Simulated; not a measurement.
## Self-consistent states of CoN from different starts

We look at CoN: a test cell of our own (not relaxed), with 2 atoms per cell.

```
Co N
1.0
     0.00000    2.15000    2.15000
     2.15000    0.00000    2.15000
     2.15000    2.15000    0.00000
Co N
1 1
Direct
  0.00000 0.00000 0.00000
  0.50500 0.50000 0.50000
```

Numbers behind element symbols give the atom's place in this list.

Computed with a development build ahead of 0.2.0, DFT, r2SCAN, norm-conserving potentials, plane waves, scalar-relativistic.

```json
{"Plane-wave cutoff": "1306 eV", "k-point mesh": "2×2×2 (shift 0.5 0.5 0.5)", "Occupations": "Fermi–Dirac smearing, 0.1 eV", "Valence electrons": "22"}
```

Site moments are integrals over atomic spheres and don't add up to the total.

Each run is a relaxation from this cell; energies and moments are those at its end, and iterations are summed over the ionic steps. The runs can end in different geometries, so their energies differ by more than the electronic state.

The mesh is coarse, so energy differences (and at times their sign) aren't converged.

The default search runs further SCF cycles only where the state itself hints at a lower one. With a search on, the program may also reshape the start on open shells. Ends within 0.2 meV/atom and 0.1 μB count as one state.

| start | iterations | final moments of Co1 N2 (μB) | total (μB) | F − F(lowest) (meV/atom) |
| --- | --- | --- | --- | --- |
| default search for lower states [Co1 2.00 μB] | 90 | 2.54 0.33 | 2.97 | 198 |
| default search for lower states [spin off] | 105 | 0.00 0.00 | 0.00 | 0.0 |

2 runs converged, to 2 different states. The lowest is non-magnetic (no spin polarisation); it was reached by the start “default search for lower states [spin off]”. Spin polarisation gains nothing here: the moments that were tried die out or cost energy. These are lowest states among those tried, not proven ground states.

Time and hardware: of two timed runs behind this (inputs of 2 atoms), the shorter took 7.5 s of wall time and the longer 12 s, on 2 threads (processor not recorded).
